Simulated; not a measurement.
# Hf started on a Si site in 4H-SiC, 96 atoms, charge 0

All numbers below come from an electronic-structure code, DFT, PBEsol, PAW, plane waves.

Command:

```sh
dft run in.yaml --threads 7 --pin off --max-ram 26600MiB --runs-dir r --events-out ev --progress --plain
```

The input less its lattice and atoms:

```yaml
crystal:
  symmetry: { detect: false }
kpoints:
  mp_grid: { grid: [1, 1, 1], shift: [0.25, 0.25, 0.25] }
hamiltonian:
  xc: pbesol
scf:
  occupations: { method: fermi_dirac, width: 0.01 }
relax:
  f_tol: 0.03
  max_steps: 80
  escape_saddle: false
  adjacent_minimum: "off"
output:
  forces: true
  eigenvalues: true
  populations: true
```

Start:

```xyz
96
Lattice="9.2342 0.0000 0.0000 0.0000 10.6627 0.0000 0.0000 0.0000 10.0759" Properties=species:S:1:pos:R:3 pbc="T T T"
Si    9.2332    0.0185    5.0537
Si    3.1056   10.6580    5.0050
Si    1.5010    2.6546    5.0080
Si    9.2184    5.3344    5.0482
Si    6.1179   10.6578    5.0480
Si    4.6340    2.6487    5.0361
Si    1.5449    8.0138    5.0802
Si    7.7089    2.6713    5.0164
Si    6.1649    5.3286    5.0307
Si    4.6209    7.9945    5.0667
Si    7.6571    7.9890    5.0403
Si    9.2264    1.7795    2.5053
Si    3.0663    1.7743    2.5768
Si    1.5105    4.4345    2.5177
Si    0.0043    7.1299    2.4878
Si    6.1376    1.8020    2.5437
Si    4.6210    4.4313    2.4927
Si    3.0659    7.0816    2.5270
Si    1.5241    9.7645    2.5361
Si    7.6977    4.4554    2.5242
Si    6.1592    7.1110    2.4966
Si    4.6318    9.7574    2.5253
Si    7.6848    9.7966    2.5319
Si    1.5286    0.8691    7.5685
Si    0.0224    3.5371    7.5701
Si    4.6532    0.8819    7.5709
Si    3.0569    3.5524    7.5581
Si    1.5271    6.2111    7.5749
Si    9.2328    8.9341    7.5766
Si    7.7223    0.8788    7.5554
Si    6.1615    3.5244    7.5629
Si    4.6388    6.2424    7.5623
Si    3.0707    8.8384    7.6081
Si    7.7306    6.2005    7.5464
Si    6.1352    8.8960    7.5377
Si    0.0070    0.0081   10.0615
Si    3.0673   10.6539    0.0247
Si    1.5638    2.6601    0.0245
Si    9.2169    5.3320   10.0612
Si    6.1588    0.0224   10.0703
Si    4.6349    2.6614   10.0737
Si    3.0981    5.2862   10.0708
Si    1.5243    8.0053   10.0488
Si    7.6990    2.6304    0.0154
Si    6.1616    5.3351    0.0072
Si    4.6321    8.0446   10.0454
Si    7.6831    7.9956    0.0028
Hf    3.0653    5.3349    5.0501
C     9.2009   10.6402    1.9084
C     3.0464    0.0076    1.8867
C     1.5272    2.6975    1.9380
C     0.0113    5.3178    1.8956
C     6.1645    0.0149    1.8422
C     4.6041    2.6974    1.8969
C     3.0711    5.3353    1.8806
C     1.5415    8.0056    1.8948
C     7.6751    2.6490    1.8763
C     6.1397    5.3350    1.8780
C     4.6022    8.0026    1.8783
C     7.6981    8.0182    1.8716
C     0.0312   10.6505    6.9421
C     3.0755   10.6551    6.9475
C     1.5620    2.6669    6.9005
C     0.0010    5.3022    6.9462
C     6.1779    0.0083    6.9241
C     4.6127    2.6642    6.9378
C     3.0894    5.3217    6.9015
C     1.5695    8.0000    6.9252
C     7.7094    2.6516    6.9314
C     6.1777    5.3251    6.9304
C     4.6178    7.9906    6.9395
C     7.7127    8.0108    6.9177
C     9.2191    1.7655    4.4189
C     3.0632    1.8013    4.3993
C     1.5146    4.4457    4.4406
C     0.0008    7.0928    4.4150
C     6.1813    1.7815    4.4006
C     4.6087    4.4438    4.3801
C     3.1042    7.1220    4.4018
C     1.5439    9.8034    4.4021
C     7.7283    4.4290    4.4196
C     6.1347    7.0909    4.4261
C     4.6288    9.7665    4.3752
C     7.6929    9.7514    4.3871
C     1.5547    0.8731    9.4590
C     9.2132    3.5734    9.4665
C     4.6094    0.8552    9.4468
C     3.0495    3.5495    9.4380
C     1.5324    6.2181    9.4554
C     0.0256    8.8996    9.4523
C     7.6595    0.8689    9.4596
C     6.1830    3.5736    9.4692
C     4.6036    6.2101    9.4558
C     3.0815    8.8828    9.4446
C     7.7148    6.2211    9.4518
C     6.1421    8.8799    9.4545
```

Steps:

```tsv
step	energy less the first (eV)	largest force component (eV/Å)
start	0.000	8.303
1	-3.221	1.785
2	-3.681	0.795
3	-3.707	0.163
4	-3.709	0.026
```

End:

```xyz
96
Lattice="9.2342 0.0000 0.0000 0.0000 10.6627 0.0000 0.0000 0.0000 10.0759" Properties=species:S:1:pos:R:3 pbc="T T T"
Si    9.2149   10.6575    5.0426
Si    3.0793    0.0027    5.0372
Si    1.5118    2.6233    5.0374
Si    9.2093    5.3269    5.0404
Si    6.1789   10.6602    5.0423
Si    4.6456    2.6246    5.0367
Si    1.5240    8.0434    5.0355
Si    7.6961    2.6687    5.0399
Si    6.1772    5.3238    5.0398
Si    4.6367    8.0453    5.0359
Si    7.6962    7.9863    5.0360
Si    9.2273    1.7691    2.5243
Si    3.0776    1.7733    2.5176
Si    1.4996    4.4165    2.4954
Si    0.0003    7.1073    2.5152
Si    6.1626    1.7703    2.5246
Si    4.6556    4.4160    2.4971
Si    3.0781    7.1605    2.4951
Si    1.5329    9.7814    2.5228
Si    7.6948    4.4447    2.5274
Si    6.1550    7.1076    2.5155
Si    4.6234    9.7821    2.5232
Si    7.6949    9.7680    2.5190
Si    1.5365    0.8814    7.5579
Si    9.2338    3.5529    7.5599
Si    4.6192    0.8813    7.5580
Si    3.0781    3.5395    7.5904
Si    1.5310    6.2253    7.5915
Si    9.2298    8.8857    7.5580
Si    7.6951    0.8910    7.5618
Si    6.1554    3.5525    7.5604
Si    4.6255    6.2260    7.5921
Si    3.0779    8.8855    7.5585
Si    7.6946    6.2188    7.5573
Si    6.1602    8.8862    7.5581
Si    9.2305   10.6610   10.0751
Si    3.0778   10.6576    0.0007
Si    1.5346    2.6511    0.0014
Si    9.2251    5.3327   10.0758
Si    6.1594   10.6615   10.0754
Si    4.6206    2.6511    0.0016
Si    3.0778    5.3306    0.0156
Si    1.5304    8.0054    0.0003
Si    7.6949    2.6676    0.0036
Si    6.1643    5.3328    0.0007
Si    4.6253    8.0060    0.0005
Si    7.6946    7.9953   10.0745
Hf    3.0767    5.3384    4.9772
C     9.2292   10.6607    1.8857
C     3.0784   10.6596    1.8903
C     1.5340    2.6460    1.8794
C     9.2222    5.3347    1.8767
C     6.1618   10.6615    1.8861
C     4.6223    2.6459    1.8793
C     3.0776    5.3325    1.9354
C     1.5266    8.0106    1.8773
C     7.6955    2.6682    1.8936
C     6.1681    5.3347    1.8781
C     4.6300    8.0110    1.8774
C     7.6950    7.9935    1.8866
C     9.2281   10.6603    6.9297
C     3.0773   10.6603    6.9256
C     1.5375    2.6605    6.9305
C     0.0023    5.3311    6.9311
C     6.1612   10.6608    6.9295
C     4.6167    2.6597    6.9304
C     3.0788    5.3283    7.0874
C     1.5367    7.9974    6.9288
C     7.6942    2.6669    6.9285
C     6.1517    5.3311    6.9321
C     4.6184    7.9984    6.9295
C     7.6944    7.9926    6.9235
C     9.2095    1.7470    4.4174
C     3.0776    1.7763    4.4132
C     1.3698    4.3307    4.3441
C     0.0069    7.1043    4.4113
C     6.1817    1.7518    4.4172
C     4.7860    4.3307    4.3447
C     3.0810    7.3288    4.3416
C     1.5199    9.8085    4.4170
C     7.6942    4.4482    4.4216
C     6.1496    7.1054    4.4125
C     4.6398    9.8114    4.4169
C     7.6959    9.7520    4.4130
C     1.5377    0.8788    9.4492
C     0.0010    3.5533    9.4535
C     4.6181    0.8790    9.4491
C     3.0778    3.5378    9.4831
C     1.5285    6.2265    9.4820
C     9.2282    8.8868    9.4479
C     7.6951    0.8922    9.4541
C     6.1544    3.5534    9.4539
C     4.6276    6.2273    9.4826
C     3.0778    8.8823    9.4517
C     7.6950    6.2214    9.4448
C     6.1618    8.8876    9.4479
```

Self-consistency was reached.

Time: 65 s of wall time on 7 threads of a Neoverse-V2 processor, on a host shared with other runs; peak host memory 2 GiB.

How much energy did the relaxation gain, and which atom moved most?

3.71 eV in 4 steps, from a start with small random displacements; atom 79 (C) moved 0.22 Å, the median atom 0.03 Å (drift of the whole cell removed).

The one k point has no symmetry partners, which can distort the end along one axis.
